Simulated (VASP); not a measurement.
Write the native input for VASP 6.6.1 that does the following.

- Task: density of states
- Functional: PBE
- Potentials or basis: VASP PAW PBE potentials, release 64 (Hf_pv)
- Cutoff: 520 eV
- k mesh: 16 × 16 × 16
- Occupations: fermi-dirac, width 0.08 eV
- Spin: no spin polarisation
- Dipole correction: no
- k mesh for the DOS: 24 × 24 × 24
- Occupations for the DOS: tetrahedron
- Further INCAR settings: ALGO = Normal; EDIFF = 1e-07

Crystal: Hf.

```
Hf
1.0
    -1.77360    1.77360    1.77360
     1.77360   -1.77360    1.77360
     1.77360    1.77360   -1.77360
Hf
1
Direct
  0.00000 0.00000 0.00000
```

This isn't the form of Hf at room conditions, which is hcp.

These files were run (other wordings do the same):

POSCAR

```
Hf
1.0
   -1.7735988343      1.7735988343      1.7735988343
    1.7735988343     -1.7735988343      1.7735988343
    1.7735988343      1.7735988343     -1.7735988343
Hf
1
Direct
    0.0000000000      0.0000000000      0.0000000000
```

INCAR.step1

```
SYSTEM = Hf
PREC = Accurate
ENCUT = 520
EDIFF = 1E-7
ISMEAR = -1
SIGMA = 0.08
LREAL = .FALSE.
LASPH = .TRUE.
NELM = 100
ALGO = Normal
ISIF = 2
LWAVE = .FALSE.
LCHARG = .TRUE.
LMAXMIX = 4
GGA = PE
NBANDS = 11
```

KPOINTS.step1

```
regular mesh
0
G
  16 16 16
  0 0 0
```

INCAR.step2

```
SYSTEM = Hf
PREC = Accurate
ENCUT = 520
EDIFF = 1E-7
ISMEAR = -5
SIGMA = 0.08
LREAL = .FALSE.
LASPH = .TRUE.
NELM = 100
ALGO = Normal
ISIF = 2
LWAVE = .FALSE.
LCHARG = .FALSE.
LMAXMIX = 4
GGA = PE
LORBIT = 10
NEDOS = 1001
ICHARG = 11
```

KPOINTS.step2

```
regular mesh
0
G
  24 24 24
  0 0 0
```

Potentials or basis: VASP PAW PBE potentials, release 64 (Hf_pv).

Command:

```console
$ cat potpaw_PBE.64/Hf_pv/POTCAR > POTCAR
$ cp INCAR.step1 INCAR
$ cp KPOINTS.step1 KPOINTS
$ mpirun -np 1 vasp_std > vasp.out
$ cp INCAR.step2 INCAR
$ cp KPOINTS.step2 KPOINTS
$ mpirun -np 1 vasp_std > vasp.out
```

Results of the run:

```json
{
 "Valence electrons inside the program's atomic spheres": "Hf 8.34"
}
```

It took 31 s on 1 thread of Intel(R) Xeon(R) 6975P-C (Granite Rapids), with other jobs on the host, peak memory 0.22 GiB.
